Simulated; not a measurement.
## Polymorphs of Sc3Te

Level of theory: DFT PBE, scalar-relativistic, plane waves, PAW. All cells share a 420 eV cutoff and Γ-centred k meshes spaced at most about 0.3 Å⁻¹ (about 0.25 or finer for metals, 2π included). Spin is collinear in cells that carry moments; the others ran without spin or lost their moments.

Formation energies are uncorrected and refer to the elements' standard structures at the same level.

Temperature and zero-point effects are left out. The comparison covers the computed candidates alone. These runs have no spin–orbit coupling, which can matter for Te. The reference form of Te is held partly by dispersion forces, which this level lacks. Another magnetic order may lie lower.

Invented guesses and database cells were relaxed alike, and ends that match in structure, energy and magnetic state were merged. ΔE counts from the first row. Coordination counts Sc atoms around Te (those within 1.25 times the shortest such distance or 1.15 times the sum of covalent radii, 1.27 where that leaves under three; a plus sign parts nearer from farther groups). The ends were matched against large subsets of the Crystallography Open Database and the Materials Project, so a missing match doesn't prove that a structure is unreported.

| # | reached from | type and space group | atoms | Å³/atom | coordination | ΔE (meV/atom) | gap on mesh (eV) | moments | in databases |
| --- | --- | --- | --- | --- | --- | --- | --- | --- | --- |
| 1 | TiAl3 (D0_22) type (I4/mmm) | TiAl3 (D0_22), I4/mmm (No. 139) | 4 | 23.0 | Te 12 | 0 | 0.00 | none | no match |
| 2 | a Materials Project cell | Ni3Sn (D0_19), P6_3/mmc (No. 194) | 8 | 22.4 | Te 12 | 21 | 0.00 | none | Materials Project |
| 3 | a relaxed cell, shaken at random and relaxed again | R3m (No. 160) | 4 | 26.0 | Te 6 | 46 | 0.00 | none | no match |
| 4 | random cell | BiF3 (D0_3), Fm-3m (No. 225) | 4 | 22.8 | Te 8+6 | 261 | 0.00 | parallel, 0.3 μB | no match |
| 5 | random cell | P-6m2 (No. 187) | 4 | 27.4 | Te 2 | 452 | 0.00 | none | no match |
| 6 | ReO3 type (Pm-3m) | anti-ReO3, Pm-3m (No. 221) | 4 | 40.3 | Te 6 | 1076 | 0.00 | none | no match |
| 7 | random cell | P4/mmm (No. 123) | 4 | 39.0 | Te 2+8 | 1088 | 0.00 | none | no match |

The lowest: Space group I4/mmm (No. 139), tetragonal, a = 4.318 Å, c = 9.887 Å. Sc on a site of symmetry 4/mmm is surrounded by 4 Te at 3.05 Å and 8 Sc at 3.28 Å; Sc on a site of symmetry -4m2 has 4 Sc at 3.05 Å, 4 Sc at 3.28 Å and 4 Te at 3.28 Å; Te has 4 Sc at 3.05 Å and 8 Sc at 3.28 Å. Its energy over the elements is −0.44 eV/atom. Whether it is stable depends on the other phases of the system, which aren't compared here. It is an invented cell; the lowest one relaxed from a database has the Ni3Sn (D0_19) type, space group P6_3/mmc (No. 194) and lies 21 meV/atom higher.

```cif
data_structure
_symmetry_space_group_name_H-M 'I4/mmm'
_symmetry_Int_Tables_number 139
_cell_length_a 4.3177
_cell_length_b 4.3177
_cell_length_c 9.8871
_cell_angle_alpha 90.000
_cell_angle_beta 90.000
_cell_angle_gamma 90.000
_cell_volume 184.32
loop_
_atom_site_label
_atom_site_type_symbol
_atom_site_symmetry_multiplicity
_atom_site_Wyckoff_symbol
_atom_site_fract_x
_atom_site_fract_y
_atom_site_fract_z
_atom_site_occupancy
Sc1 Sc 2 b 0.50000 0.50000 0.00000 1
Sc2 Sc 4 d 0.50000 0.00000 0.25000 1
Te1 Te 2 a 0.00000 0.00000 0.00000 1
```

The second: Space group P6_3/mmc (No. 194), hexagonal, a = 6.368 Å, c = 5.107 Å. Sc is surrounded by 4 Te at 3.14–3.18 Å and 8 Sc at 3.15–3.19 Å; Te is surrounded by 12 Sc at 3.14–3.18 Å. Counting Sc atoms around Te, the first and the second both have Te 12. Shaken at random and relaxed again, row 2 came back. Shaken at random and relaxed again, row 5 falls into row 3, 0.41 eV/atom lower, so it is a saddle point or a shallow minimum. Cells without such a test can be saddle points.

```yaml
crystal:
  lattice:
    - [6.36757, 0.00000, 0.00000]
    - [-3.18378, 5.51448, 0.00000]
    - [0.00000, 0.00000, 5.10651]
  atoms:
    - { symbol: Sc, position: [0.33426, 0.16713, 0.75000] }
    - { symbol: Sc, position: [0.83287, 0.16713, 0.75000] }
    - { symbol: Sc, position: [0.83287, 0.66574, 0.75000] }
    - { symbol: Sc, position: [0.66574, 0.83287, 0.25000] }
    - { symbol: Sc, position: [0.16713, 0.83287, 0.25000] }
    - { symbol: Sc, position: [0.16713, 0.33426, 0.25000] }
    - { symbol: Te, position: [0.66667, 0.33333, 0.25000] }
    - { symbol: Te, position: [0.33333, 0.66667, 0.75000] }
```

Some structure types and database cells were kept out of the candidates from the start, so a known form may be missing.
